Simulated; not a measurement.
The system is MoP.

```xyz
2
Lattice="0.0000 2.4757 2.4757 2.4757 0.0000 2.4757 2.4757 2.4757 0.0000" Properties=species:S:1:pos:R:3 pbc="T T T"
Mo    2.4757    2.4757    2.4757
P     0.0000    0.0000    0.0000
```

The cell was built by a generator and needn't be a form met in nature.

```yaml
Program: an electronic-structure code
Task: relaxation of cell and atoms
Functional: PBE0
Potentials_or_basis: built-in PAW
Cutoff: "420 eV (not typed: the program's choice for these potentials)"
k_mesh: 5 × 5 × 5
Occupations: fermi-dirac, width 0.05 eV
Spin: no spin polarisation
```

At the start: volume 15.17 Å³/atom.

Problem. Where does the relaxation end?

Solution. It ends after 5 steps and the volume is 14.72 Å³/atom (-3.0 %); space group Fm-3m (No. 225, to 0.05 Å).

The path:
| step | energy change (eV) | largest force (eV/Å) | volume (Å³) |
| --- | --- | --- | --- |
| 1 | 0.0000 | 0.0000 | 30.35 |
| 2 | -0.0172 | 0.0000 | 29.20 |
| 3 | -0.0184 | 0.0000 | 29.45 |
| 4 | -0.0184 | 0.0000 | 29.43 |
| 5 | -0.0183 | 0.0000 | 29.43 |

Final structure:
```
Mo P
1.0
     0.00000    2.45056    2.45056
     2.45056    0.00000    2.45056
     2.45056    2.45056    0.00000
Mo P
1 1
Direct
  0.50000 0.50000 0.50000
  0.00000 0.00000 0.00000
```

Caveat: the k mesh is coarse (spacing up to 0.44 Å⁻¹), so the values aren't converged, least of all with exact exchange; the plane-wave basis is chosen anew once the cell has moved, so the energies of steps on either side of that aren't comparable; the PAW data sets come from PBE, with cores solved anew for the run's functional, which leaves a small shift of forces and pressure.

Time and hardware: the PBE0 cell relaxation behind this (2 atoms in its input) took 31 s of wall time on one NVIDIA H100 GPU, with 2 threads of AMD EPYC 7R13 (Zen 3). The host was shared with other jobs. The program was a development build.
